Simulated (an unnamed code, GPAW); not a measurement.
# C(111) with CHCl2 on 25 % of the top atoms and H on the rest: bands and core levels, part 3 of 4

Aim: core-level components, unfolded bands and work function of C(111) with CHCl2 on 25 % of the top atoms and H on the rest.

The unnamed code and GPAW 26.7.0; DFT, PBE, plane-wave PAW, default files, scalar-relativistic (the session's first sound run).

So far, gap on the k-mesh (eV): step 2 (relaxing the atoms) 2.76.

### Step 3. Layer-resolved bands, DOS and potential (continued)

The DOS has structure finer than the step of the table below, so its rows give means over 1 eV, whole bins alone (the curve runs from -22.3 to 7.81 eV). Peaks (eV: height): total -6.0: 15.5, -4.8: 14.5, 6.8: 14.5, 7.6: 15.5; C 2p -6.0: 12.2, -4.8: 12.4, -3.5: 9.70, -2.9: 10.0; C 2s -15.6: 3.69, -14.6: 5.45, -10.9: 2.94, -10.0: 3.29; Cl 3p -3.7: 3.00, -2.9: 2.53, -2.4: 2.42, -1.9: 4.23; H 1s -5.1: 1.34, -4.5: 1.43, 4.9: 1.76, 5.8: 1.27.

DOS against E, zero at the valence-band maximum; means over each step; values in states/eV/cell:

| E (eV) | total | C 2p | C 2s | Cl 3p | H 1s | Cl 3s |
| --- | --- | --- | --- | --- | --- | --- |
| -21 | 0.0331 | 0.00310 | 0.0284 | 2.4e-5 | 0.00123 | 7.8e-5 |
| -20 | 1.04 | 0.194 | 0.802 | 8.8e-4 | 0.0302 | 0.00319 |
| -19 | 2.14 | 0.534 | 1.31 | 0.0212 | 0.0931 | 0.167 |
| -18 | 3.97 | 0.962 | 1.86 | 0.0888 | 0.140 | 0.889 |
| -17 | 2.97 | 1.08 | 1.69 | 0.00379 | 0.0787 | 0.0901 |
| -16 | 6.31 | 1.88 | 2.58 | 0.0212 | 0.153 | 1.63 |
| -15 | 4.37 | 1.63 | 2.47 | 0.00208 | 0.120 | 0.120 |
| -14 | 3.51 | 1.36 | 1.96 | 0.00447 | 0.129 | 0.0409 |
| -13 | 3.39 | 1.42 | 1.69 | 0.0200 | 0.181 | 0.0708 |
| -12 | 4.96 | 2.67 | 1.60 | 0.0952 | 0.295 | 0.256 |
| -11 | 6.23 | 3.74 | 1.88 | 0.101 | 0.351 | 0.114 |
| -10 | 4.97 | 3.00 | 1.52 | 0.0805 | 0.273 | 0.0672 |
| -9 | 3.28 | 2.13 | 0.783 | 0.0775 | 0.252 | 0.0129 |
| -8 | 8.90 | 6.53 | 1.10 | 0.400 | 0.729 | 0.0720 |
| -7 | 8.39 | 6.21 | 0.729 | 0.749 | 0.581 | 0.0751 |
| -6 | 11.7 | 8.95 | 0.685 | 1.24 | 0.652 | 0.0827 |
| -5 | 11.8 | 9.36 | 0.575 | 0.819 | 1.02 | 0.0203 |
| -4 | 11.1 | 8.43 | 0.379 | 1.57 | 0.657 | 0.0105 |
| -3 | 11.1 | 8.17 | 0.227 | 2.14 | 0.483 | 0.0169 |
| -2 | 7.86 | 4.95 | 0.117 | 2.44 | 0.300 | 0.00815 |
| -1 | 3.59 | 2.91 | 0.0543 | 0.376 | 0.224 | 0.00206 |
| 0 | 0.453 | 0.449 | 4.7e-4 | 9.5e-4 | 4.8e-4 | 2.9e-5 |
| 1 | 0 | 0 | 0 | 0 | 0 | 0 |
| 2 | 2.4e-4 | 3.6e-5 | 5.8e-5 | 8.2e-5 | 1.1e-5 | 5.5e-6 |
| 3 | 3.69 | 1.06 | 0.489 | 0.988 | 0.200 | 0.115 |
| 4 | 2.47 | 0.690 | 0.141 | 0.328 | 0.332 | 0.0471 |
| 5 | 4.88 | 0.973 | 0.547 | 0.0592 | 0.819 | 0.00660 |
| 6 | 9.42 | 2.95 | 1.54 | 0.0657 | 0.825 | 0.0110 |
| 7 | 12.7 | 4.92 | 1.64 | 0.0512 | 0.724 | 0.00991 |

Sums over each group's atoms; a table of it gives point samples, which can step over narrow peaks. Table of DOS of the group by E, zero at the valence-band maximum; 7 of 16 lines; values in states/eV:

| E (eV) | other layers: C 2p | layer 1: C 2p | layer 3: C 2p | middle: C 2p | layer 2: C 2p | adsorbate: Cl 3p | other layers: C 2s |
| --- | --- | --- | --- | --- | --- | --- | --- |
| -21 | 0 | 0 | 0 | 0 | 0 | 0 | 1.0e-5 |
| -20 | 0.0789 | 0.0447 | 0.0491 | 0.0499 | 0.0437 | 0.00111 | 0.194 |
| -19 | 0.0999 | 0.0547 | 0.142 | 0.127 | 0.0740 | 0.0129 | 0.397 |
| -18 | 0.164 | 0.135 | 0.145 | 0.161 | 0.0871 | 0.108 | 0.511 |
| -17 | 0.393 | 0.212 | 0.287 | 0.282 | 0.222 | 0.00254 | 0.692 |
| -16 | 0.512 | 0.267 | 0.334 | 0.338 | 0.319 | 0.0341 | 0.814 |
| -15 | 0.329 | 0.158 | 0.140 | 0.149 | 0.169 | 0.00102 | 0.545 |
| -14 | 0.269 | 0.0828 | 0.184 | 0.156 | 0.180 | 0.00292 | 0.408 |
| -13 | 0.452 | 0.0493 | 0.152 | 0.230 | 0.414 | 0.0206 | 0.550 |
| -12 | 0.930 | 0.551 | 0.464 | 0.218 | 0.290 | 0.154 | 0.689 |
| -11 | 1.19 | 0.579 | 0.847 | 0.932 | 0.675 | 0.114 | 0.623 |
| -10 | 1.67 | 0.702 | 0.738 | 0.866 | 0.823 | 0.133 | 0.938 |
| -9 | 1.26 | 0.696 | 0.733 | 0.758 | 0.597 | 0.0563 | 0.670 |
| -8 | 2.31 | 1.38 | 1.10 | 1.09 | 0.808 | 0.479 | 0.455 |
| -7 | 2.61 | 1.10 | 0.970 | 1.01 | 0.924 | 0.927 | 0.230 |
| -6 | 3.73 | 2.05 | 1.72 | 1.65 | 1.87 | 1.34 | 0.242 |
| -5 | 3.49 | 1.76 | 1.28 | 1.11 | 1.77 | 0.812 | 0.211 |
| -4 | 2.96 | 1.39 | 1.25 | 1.43 | 1.47 | 1.01 | 0.0898 |
| -3 | 2.61 | 1.26 | 1.23 | 1.41 | 1.26 | 2.36 | 0.0426 |
| -2 | 1.59 | 0.814 | 0.751 | 0.715 | 0.842 | 3.24 | 0.0344 |
| -1 | 0.848 | 0.489 | 0.600 | 0.451 | 0.487 | 0.402 | 0.0184 |
| 0 | 0.159 | 0.0638 | 0.0993 | 0.0893 | 0.0323 | 7.0e-4 | 9.3e-6 |
| 1 | 0 | 0 | 0 | 0 | 0 | 0 | 0 |
| 2 | 0 | 0 | 0 | 0 | 0 | 0 | 0 |
| 3 | 0.0749 | 0.155 | 0.0261 | 0.0360 | 0.0444 | 1.35 | 0.0299 |
| 4 | 0.181 | 0.00242 | 0.00916 | 0.0258 | 0.00212 | 0.00147 | 0.105 |
| 5 | 0.510 | 0.253 | 0.138 | 0.101 | 0.0975 | 0.0865 | 0.356 |
| 6 | 0.671 | 0.551 | 0.423 | 0.445 | 0.343 | 0.0761 | 0.466 |
| 7 | 1.69 | 0.826 | 0.707 | 0.645 | 0.798 | 0.0451 | 0.500 |

Simulated valence spectra by photon energy, shown to 13 eV, since a deeper line would dwarf them at some energies; the 100 % can be that line's tail at the edge; this run's widths, added to any smearing of the DOS itself: Gaussian 0.45 eV, Lorentzian 0.2 eV. Intensity against binding energy, zero at the valence-band maximum; values in % of the maximum within 13 eV:

| binding energy (eV) | 21.2 eV | 100 eV | 1486.7 eV | 5950 eV | 9251.7 eV |
| --- | --- | --- | --- | --- | --- |
| -1 | 1.12 | 1.15 | 1.02 | 0.787 | 0.644 |
| 0 | 5.92 | 4.78 | 2.55 | 1.69 | 1.32 |
| 1 | 31.8 | 28.9 | 21.1 | 13.9 | 10.5 |
| 2 | 72.3 | 87.8 | 99.7 | 66.6 | 49.8 |
| 3 | 94.1 | 97.5 | 91.2 | 62.0 | 47.3 |
| 4 | 87.8 | 83.4 | 66.3 | 45.5 | 35.2 |
| 5 | 93.6 | 82.0 | 54.1 | 40.7 | 33.5 |
| 6 | 99.3 | 95.7 | 75.8 | 64.0 | 55.0 |
| 7 | 70.6 | 70.2 | 58.4 | 53.2 | 47.1 |
| 8 | 65.3 | 64.0 | 51.9 | 51.4 | 46.9 |
| 9 | 28.2 | 32.2 | 30.5 | 30.5 | 27.6 |
| 10 | 35.8 | 47.4 | 54.7 | 61.4 | 57.8 |
| 11 | 32.6 | 51.9 | 61.5 | 71.7 | 68.2 |
| 12 | - | 45.1 | 70.3 | 98.9 | 99.1 |

Maxima picked by a test of local sharpness, so broad peaks and shoulders can be missing; peaks within 0.45 eV of a curve's cut are left out. Valence peaks, by row, the first 40 of 61 rows:

| photon energy (eV) | binding energy (eV) | height (% of the maximum within 13 eV) | main shell | its share (%) |
| --- | --- | --- | --- | --- |
| 21.2 | 10.11 | 36.97 | C 2p | 83.29 |
| 21.2 | 7.963 | 65.37 | C 2p | 83.35 |
| 21.2 | 7.113 | 72.1 | C 2p | 81.24 |
| 21.2 | 5.963 | 100 | C 2p | 81.15 |
| 21.2 | 4.713 | 97.06 | C 2p | 83.54 |
| 21.2 | 3.513 | 95.05 | C 2p | 70.25 |
| 21.2 | 2.963 | 94.16 | C 2p | 70.28 |
| 100 | 18.26 | 57.26 | C 2s | 51.18 |
| 100 | 15.86 | 75.86 | Cl 3s | 41.27 |
| 100 | 14.61 | 51.15 | C 2s | 71.63 |
| 100 | 13.51 | 35.99 | C 2s | 69.04 |
| 100 | 11.71 | 50.19 | C 2s | 48.39 |
| 100 | 10.81 | 56.07 | C 2s | 46.27 |
| 100 | 10.11 | 48.93 | C 2s | 46.31 |
| 100 | 8.013 | 64.08 | C 2p | 60.81 |
| 100 | 7.113 | 71.08 | C 2p | 59.38 |
| 100 | 5.963 | 95.86 | C 2p | 60.13 |
| 100 | 4.713 | 82.83 | C 2p | 67.47 |
| 100 | 3.563 | 100 | Cl 3p | 49.39 |
| 100 | 2.913 | 97.72 | Cl 3p | 49.77 |
| 100 | 2.063 | 88.48 | Cl 3p | 63.87 |
| 1487 | 18.21 | 158.4 | Cl 3s | 68.99 |
| 1487 | 15.91 | 238.9 | Cl 3s | 75.97 |
| 1487 | 14.61 | 78.54 | C 2s | 83.78 |
| 1487 | 13.51 | 53.26 | C 2s | 83.15 |
| 1487 | 11.91 | 72.06 | C 2s | 51.74 |
| 1487 | 10.81 | 65.98 | C 2s | 67.27 |
| 1487 | 10.11 | 56.62 | C 2s | 70.68 |
| 1487 | 8.963 | 30.7 | C 2s | 71.78 |
| 1487 | 7.963 | 52 | C 2s | 44.37 |
| 1487 | 6.113 | 76.81 | Cl 3p | 58.66 |
| 1487 | 5.163 | 55.57 | Cl 3p | 58 |
| 1487 | 3.563 | 95.33 | Cl 3p | 83.35 |
| 1487 | 2.913 | 91.87 | Cl 3p | 85.18 |
| 1487 | 2.013 | 100 | Cl 3p | 91.99 |
| 5950 | 18.21 | 273.9 | Cl 3s | 82.78 |
| 5950 | 15.91 | 433.8 | Cl 3s | 86.82 |
| 5950 | 14.66 | 90.43 | C 2s | 73.5 |
| 5950 | 13.51 | 60.6 | C 2s | 74.79 |
| 5950 | 11.96 | 100 | Cl 3s | 60.33 |

From the valence-band maximum. Table of planar mean, electrostatic potential by z:

| z (Å) | planar mean, electrostatic potential (eV) |
| --- | --- |
| 0.0 | 4.62 |
| 0.5 | 4.31 |
| 1.0 | 4.00 |
| 1.5 | 3.72 |
| 2.0 | 3.72 |
| 2.5 | 3.72 |
| 3.0 | 3.72 |
| 3.5 | 3.72 |
| 4.0 | 3.72 |
| 4.5 | 3.72 |
| 5.0 | 3.71 |
| 5.5 | 3.65 |
| 6.0 | 3.44 |
| 6.5 | 2.47 |
| 7.0 | -1.22 |
| 7.5 | -1.55 |
| 8.0 | -14.5 |
| 8.5 | -19.0 |
| 9.0 | -7.53 |
| 9.5 | -1.64 |
| 10.0 | -13.3 |
| 10.5 | -19.7 |
| 11.0 | -9.33 |
| 11.5 | -1.15 |
| 12.0 | -11.7 |
| 12.5 | -20.4 |
| 13.0 | -10.5 |
| 13.5 | -0.683 |
| 14.0 | -1.35 |
| 14.5 | -2.60 |
| 15.0 | -4.02 |
| 15.5 | -6.28 |
| 16.0 | -2.15 |
| 16.5 | 3.57 |
| 17.0 | 4.81 |
| 17.5 | 5.03 |
| 18.0 | 5.07 |
| 18.5 | 5.08 |
| 19.0 | 5.08 |
| 19.5 | 5.08 |
| 20.0 | 5.08 |
| 20.5 | 5.08 |
| 21.0 | 5.08 |
| 21.5 | 4.81 |

The intensity has structure finer than the step of the table below, so its rows give means over 1 eV, whole bins alone (the curve runs from -22.3 to 1.41 eV). Peaks (eV: height): Cl K-beta -2.1: 99.8; Cl K-beta, E along x -6.2: 54.4, -2.0: 112; Cl K-beta, E along y -2.2: 129; Cl K-beta, E along z -3.6: 107; Cl L2,3 -18.2: 66.9, -16.0: 99.6, -12.0: 17.5.

Shapes are the site's partial DOS without matrix elements, which overweights lines from ligand s bands. The intensity by emission energy less the core level's binding energy, zero at the valence-band maximum; means over each step; 7 of 9 lines; values in % of the unpolarised maximum:

| emission energy less the core level's binding energy (eV) | Cl K-beta | Cl K-beta, E along x | Cl K-beta, E along y | Cl K-beta, E along z | Cl L2,3 | C K | C K, E along x |
| --- | --- | --- | --- | --- | --- | --- | --- |
| -21 | 0.276 | 0.314 | 0.249 | 0.266 | 0.153 | 0.200 | 0.170 |
| -20 | 0.467 | 0.573 | 0.381 | 0.446 | 0.490 | 2.00 | 2.04 |
| -19 | 1.62 | 2.30 | 1.18 | 1.39 | 8.96 | 5.05 | 5.15 |
| -18 | 3.03 | 4.63 | 2.24 | 2.24 | 37.1 | 8.77 | 8.22 |
| -17 | 1.04 | 1.38 | 0.876 | 0.873 | 6.54 | 10.2 | 11.4 |
| -16 | 1.19 | 1.18 | 1.11 | 1.27 | 67.5 | 16.6 | 19.7 |
| -15 | 0.843 | 0.846 | 0.781 | 0.901 | 8.19 | 14.9 | 16.8 |
| -14 | 1.06 | 1.08 | 0.943 | 1.15 | 2.33 | 13.2 | 15.0 |
| -13 | 2.10 | 2.16 | 1.75 | 2.38 | 3.53 | 13.6 | 15.8 |
| -12 | 4.49 | 4.59 | 3.63 | 5.26 | 11.0 | 24.1 | 23.7 |
| -11 | 5.45 | 6.62 | 4.83 | 4.91 | 5.19 | 34.3 | 31.8 |
| -10 | 5.68 | 7.02 | 5.22 | 4.80 | 3.17 | 28.3 | 26.1 |
| -9 | 8.00 | 10.5 | 7.08 | 6.41 | 0.789 | 22.1 | 22.3 |
| -8 | 20.0 | 25.6 | 16.8 | 17.6 | 3.14 | 57.9 | 50.9 |
| -7 | 36.6 | 42.3 | 30.5 | 37.0 | 3.45 | 58.1 | 56.5 |
| -6 | 50.0 | 49.5 | 40.6 | 59.9 | 3.55 | 80.9 | 81.0 |
| -5 | 43.6 | 35.4 | 37.5 | 57.8 | 0.987 | 85.5 | 79.1 |
| -4 | 67.7 | 51.4 | 71.8 | 80.0 | 0.523 | 77.8 | 78.3 |
| -3 | 93.1 | 75.5 | 117 | 86.6 | 0.755 | 74.3 | 72.9 |
| -2 | 90.2 | 97.0 | 114 | 60.1 | 0.387 | 45.9 | 47.1 |
| -1 | 30.7 | 31.4 | 33.6 | 27.1 | 0.113 | 26.4 | 25.8 |
| 0 | 7.06 | 6.84 | 8.02 | 6.31 | 0.0192 | 5.02 | 6.97 |

Window up to 7.8 eV. Shell moments, by row:

| element | shell | occupied states an atom | centre of occupied part (eV) | rms width of occupied part (eV) | centre up to the window's top (eV) | rms width up to the window's top (eV) |
| --- | --- | --- | --- | --- | --- | --- |
| C | 2s | 0.9617 | -13.18 | 4.235 | -9.86 | 8.25 |
| C | 2p | 3.063 | -6.944 | 4.231 | -5.077 | 6.064 |
| Cl | 3s | 1.877 | -15.22 | 3.345 | -14.29 | 5.251 |
| Cl | 3p | 5.123 | -4.322 | 2.748 | -3.297 | 3.719 |
| H | 1s | 0.843 | -7.546 | 4.296 | -3.206 | 7.211 |

Broadened DOS, unweighted empty DOS against E, zero at the valence-band maximum; read off at these points:

| E (eV) | broadened DOS, unweighted empty DOS (states/eV/cell) |
| --- | --- |
| -0.94 | 0 |
| -0.74 | 0 |
| -0.54 | 0 |
| -0.24 | 0 |
| -0.04 | 0 |
| 0.16 | 0 |
| 0.36 | 0 |
| 0.56 | 0 |
| 0.86 | 0 |
| 1.06 | 0 |
| 1.26 | 0 |
| 1.46 | 0 |
| 1.66 | 0 |
| 1.86 | 7.7e-5 |
| 2.16 | 0.00825 |
| 2.36 | 0.0868 |
| 2.56 | 0.519 |
| 2.76 | 1.81 |
| 2.96 | 3.78 |
| 3.26 | 5.52 |
| 3.36 | 5.67 |
| 3.46 | 5.53 |
| 3.66 | 4.07 |
| 3.86 | 2.35 |
| 4.06 | 1.83 |
| 4.36 | 1.80 |
| 4.56 | 2.45 |
| 4.76 | 4.10 |
| 4.96 | 5.55 |
| 5.16 | 5.88 |
| 5.36 | 6.00 |
| 5.66 | 7.79 |
| 5.86 | 9.08 |
| 6.06 | 9.68 |
| 6.26 | 10.4 |
| 6.46 | 11.5 |
| 6.76 | 12.8 |
| 6.96 | 12.8 |
| 7.16 | 12.6 |

Recipe: projected DOS times atomic cross section and asymmetry factor (unpolarised light, 45° from the beam), occupied states only, Fermi edge at 20 K, a Lorentzian width of 0.2 eV growing by 0 eV per eV of binding energy, and a resolution of 0.45 eV. Each atom is damped by exp[−depth/(λ cos θ)], θ = 0° from the normal, λ from the universal curve. Curves are cut 10 eV under the photon energy, above any shell that the free atom's threshold puts out of reach, or at the lower edge of the window: 11.2 eV at 21.2 eV, 22.3 eV at 100 eV, 22.3 eV at 1486.7 eV, 22.3 eV at 5950 eV and 22.3 eV at 9251.7 eV. Matrix elements of the solid and inelastic losses aren't modelled, nor non-dipole terms, which matter above 3 keV.

Share of each shell in the spectrum's area (%), by photon energy:

| shell | 21.2 eV | 100 eV | 1486.7 eV | 5950 eV | 9251.7 eV |
| --- | --- | --- | --- | --- | --- |
| C 2s | 1.8 | 28.2 | 38.6 | 33.1 | 30.9 |
| C 2p | 77.4 | 42.7 | 4.9 | 1.1 | 0.7 |
| Cl 3s | 0.0 | 6.4 | 29.0 | 50.5 | 56.8 |
| Cl 3p | 16.4 | 21.7 | 27.5 | 15.2 | 11.6 |
| H 1s | 4.5 | 1.1 | 0.1 | 0.1 | 0.0 |

Regions along c: top from 12.6 to 19.5 Å, middle from 9.2 to 12.6 Å, bottom from 3.0 to 9.2 Å. The top region's edge passes close to a layer, so the weights are only a guide.

States with weight above 0.08 nearest the zero at K of the zone, within the window kept, -6.6 to 7.4 eV (levels that the program groups as degenerate share a row):

| E (eV) | weight, total | weight, top | weight, middle | weight, bottom |
| --- | --- | --- | --- | --- |
| -4.88 | 0.40 | 0.09 | 0.26 | 0.05 |
| -4.82 | 0.09 | 0.02 | 0.03 | 0.04 |
| -4.81 | 0.51 | 0.10 | 0.35 | 0.05 |
| -4.61 | 0.80 | 0.20 | 0.23 | 0.37 |
| -4.21 | 0.12 | 0.10 | 0.02 | 0.01 |
| -3.51 | 0.17 | 0.15 | 0.01 | 0.00 |
| -2.90 | 0.20 | 0.19 | 0.01 | 0.00 |
| -2.87 | 0.20 | 0.20 | 0.00 | 0.00 |
| 2.99 | 0.34 | 0.32 | 0.02 | 0.00 |
| 3.53 | 0.25 | 0.22 | 0.02 | 0.00 |

States with weight above 0.08 nearest the zero at Γ of the zone, within the window kept, -6.6 to 7.4 eV (levels that the program groups as degenerate share a row):

| E (eV) | weight, total | weight, top | weight, middle | weight, bottom |
| --- | --- | --- | --- | --- |
| -2.20 | 0.21 | 0.08 | 0.08 | 0.06 |
| -2.07 | 0.12 | 0.10 | 0.01 | 0.01 |
| -1.98 | 0.99 | 0.10 | 0.73 | 0.17 |
| -1.97 | 0.98 | 0.09 | 0.72 | 0.17 |
| -1.06 | 0.99 | 0.21 | 0.33 | 0.45 |
| -1.05 | 0.99 | 0.21 | 0.33 | 0.45 |
| -0.89 | 0.82 | 0.24 | 0.37 | 0.21 |
| 0.00 | 1.00 | 0.11 | 0.52 | 0.36 |
| 0.00 | 0.99 | 0.12 | 0.52 | 0.36 |
| 2.91 | 0.89 | 0.05 | 0.04 | 0.73 |

The largest force component on a free atom is 0.027 eV/Å, so the atoms are at rest for these settings too.

The run (unnamed code, SCF, states at listed k-points and DOS, PBE, H8C25Cl2, 35 atoms, k-mesh 6×6×1, cutoff 420 eV) took 56 s on 8 threads of Arm Neoverse V2, shared host.

(Part 3 of 4 ends here.)

[Hosts, paths, dates, database ids (printed as entryN), source tags and the programs' standing remarks are cut or masked in the printed files.]

[Maps of the electrostatic potential energy from the unnamed code leave out the sawtooth potential of an applied field or a dipole correction, so their vacuum need not be flat; work functions include it.]
